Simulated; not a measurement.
CSnHH (chair-type functionalised monolayer), relaxed with r2SCAN, was run under altered settings. All numbers are computed, without spin polarisation but where a row says otherwise.

```yaml
crystal:
  lattice:
    - [3.57573, 0.00000, 0.00000]
    - [-1.78786, 3.09667, 0.00000]
    - [0.00000, 0.00000, 30.63173]
  atoms:
    - { symbol: C, position: [0.33333, 0.66667, 0.33718] }
    - { symbol: Sn, position: [0.66667, 0.33333, 0.31551] }
    - { symbol: H, position: [0.33333, 0.66667, 0.37294] }
    - { symbol: H, position: [0.66667, 0.33333, 0.25932] }
```
Periodic in the plane only; c spans the vacuum.

The base run's other keys:
```yaml
crystal:
  periodic: [true, true, false]
kpoints:
  mp_grid: { grid: [6, 6, 1] }
hamiltonian:
  xc: r2scan
scf:
  occupations: { method: fixed }
  n_extra_bands: 5
```

It takes 8 iterations with 8715 plane waves at 500 eV and 7 k points, and leaves a mean stress of -0.01 N/m. The gap over this mesh is 2.599 eV. It ran on 4 threads of Arm Neoverse N1, with other jobs on the host.

Outcomes, with energy and stress as changes against the base:

| setting | outcome | ΔF (meV/atom) | Δ mean stress (N/m) | gap on the mesh (eV) | iterations | wall time |
| --- | --- | --- | --- | --- | --- | --- |
| hamiltonian.pseudopotentials: nc (cutoff then 1220 eV) | converged | – | 0.00 | 2.607 | 10 | 46 s |
| kpoints.mp_grid.grid: [8, 8, 1] | converged | -1.4 | +0.01 | 2.600 | 8 | 9.8 s |
| scf.mixing.preconditioner: kerker | converged, warned | 0.0 | 0.00 | 2.599 | 38 | 49 s |
| accuracy: low | converged | 0.0 | 0.00 | 2.599 | 8 | 6.8 s |
| scf.occupations: methfessel_paxton 0.5 | converged | 0.0 | 0.00 | 2.599 | 8 | 8.2 s |
| basis.ecutwfc: 500 | converged | 0.0 | 0.00 | 2.599 | 8 | 8.2 s |
| scf.occupations: gaussian 0.001 | converged | 0.0 | 0.00 | 2.599 | 8 | 8.3 s |
| scf.occupations: methfessel_paxton 0.2 | converged | 0.0 | 0.00 | 2.599 | 8 | 8.2 s |
| scf.mixing.preconditioner: resta | converged | 0.0 | 0.00 | 2.599 | 8 | 8.3 s |
| scf.n_extra_bands: 1 | converged | 0.0 | 0.00 | 2.599 | 8 | 7.5 s |
| kpoints.mp_grid.grid: [5, 5, 1] | converged | +3.3 | -0.01 | 2.596 | 8 | 7.2 s |
| scf.occupations: cold 4 | crashed | – | – | – | 8 | 8.6 s |

A dash marks a value that wasn't obtained or can't be compared. Stress is positive in compression. The base took 8.2 s.

- hamiltonian.pseudopotentials: nc. Another set of potentials replaces the default one; the cutoff becomes 1220 eV and the cell holds 20 electrons (base 20). The mean stress moves by 0.00 N/m and the gap on the mesh by +0.009 eV (to 2.607). Totals and absolute levels hang on the potentials; gap and stress can be compared.
- kpoints.mp_grid.grid: [8, 8, 1]. The free energy moves by -1.4 meV an atom, the mean stress by +0.01 N/m and the gap on the mesh by +0.001 eV (to 2.600). The difference shows how far the base mesh is converged.
- scf.mixing.preconditioner: kerker. It converges in 38 iterations against the base's 8. This key steers the way to the solution, not the solution: the results stay as they were. A lower state may exist. Warned: convergence withheld.
- kpoints.mp_grid.grid: [5, 5, 1]. The free energy moves by +3.3 meV an atom, the mean stress by -0.01 N/m and the gap on the mesh by -0.003 eV (to 2.596). The mesh is too coarse.
- scf.occupations: cold 4. The loop closes, but the program refuses the state that it reached. Error: refused after 8 iterations: slab_electrons_in_vacuum = 1.52e-5 (threshold 1.00e-6); electrons that its smearing lays highest leave the slab for the vacuum above it along the vector that does not repeat, from a quarter of the vector that does not repeat out to the cut […]

Within 1 meV an atom, 0.1 N/m and 0.005 eV of the base stay: scf.mixing.preconditioner: kerker; accuracy: low; scf.occupations: methfessel_paxton 0.5; basis.ecutwfc: 500; scf.occupations: gaussian 0.001; scf.occupations: methfessel_paxton 0.2; scf.mixing.preconditioner: resta; scf.n_extra_bands: 1.

Spin-orbit coupling is left out, which matters wherever the heavy atoms make up the band edges.
